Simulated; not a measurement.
**A decomposition energy, worked out: In2GaP3**

The calculation used DFT PBE, scalar-relativistic, plane waves, PAW. All cells share a 420 eV cutoff and Γ-centred k meshes spaced at most about 0.3 Å⁻¹ (2π included). No spin polarisation.

Formation energies are uncorrected and refer to the elements' standard structures at the same level. The references include black phosphorus.

These are static total energies at zero pressure. The reference form of P is held partly by dispersion forces, which this level lacks.

A trial structure of In2GaP3 (reached from: In and Ga ordered on zinc blende sites; relaxed: space group I-4m2 (No. 119), a = 4.097 Å, c = 17.518 Å) has a formation energy of -0.285 eV/atom. At its composition the lowest mixture among the elements and 7 reference phases computed alike (others may be missing) consists of these:

| phase | source | ΔE_f (eV/atom) |
| --- | --- | --- |
| GaP (F-43m) | Materials Project | -0.432 |
| InP (F-43m) | Materials Project | -0.245 |

Q: Write the balanced decomposition and find its energy per atom, per formula unit and per mole of formula units.

A: Balancing In, Ga and P gives In2GaP3 → GaP + 2 InP. The left side holds 6 atoms, and the products take 2/6 (GaP) and 4/6 (InP) of them. The mixture therefore lies at 2/6 × (-0.432) + 4/6 × (-0.245) = -0.307 eV/atom. The reaction energy is -0.307 − (-0.285) = -0.022 eV/atom. Times 6 atoms that is -0.132 eV per In2GaP3, and times 96.485 it is -13 kJ per mole of In2GaP3. Decomposition is downhill, so the trial structure is unstable against this mixture. A margin this small is within the errors of the functional.
